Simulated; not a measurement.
A crystal relaxed with r2SCAN has space group I-42m (No. 121) and a = 4.466 Å, c = 8.928 Å.

```csv
atom,site,x,y,z
Al,2a,0.0000,0.0000,0.0000
Xx,8i,0.2439,0.2439,0.1223
Ga,4d,0.0000,0.5000,0.2500
Ga,2b,0.5000,0.5000,0.0000
```

The r2SCAN gap is direct at Γ: 2.80 eV. The HSE06 gap is direct at Γ: 3.62 eV. Meshes: r2SCAN 8×8×8, HSE06 4×4×4. r2SCAN's ε∞ is 5.1 in all directions.

**Question.** Which element is Xx?
A. Sb
B. N
C. Bi
D. P

**Answer.** B. Xx is N: AlGa₃N₄ as one 8-atom ordering (I-42m) on the zincblende lattice. Al has 4 N at 1.89 Å; N has 1 Al at 1.89 Å and 3 Ga at 1.95 Å; Ga has 4 N at 1.95 Å.

Spin-unpolarised throughout. Whether this structure exists isn't addressed.

The meshes of the hybrids are coarse, so their gaps aren't converged to the digits shown.

Cost: 7 timed runs behind this (inputs of 8 atoms) took 3.4 to 73 s of wall time each (median 21 s), on 4 threads of AMD EPYC 9R45 (Zen 5). The hosts were shared, and the program was a development build.
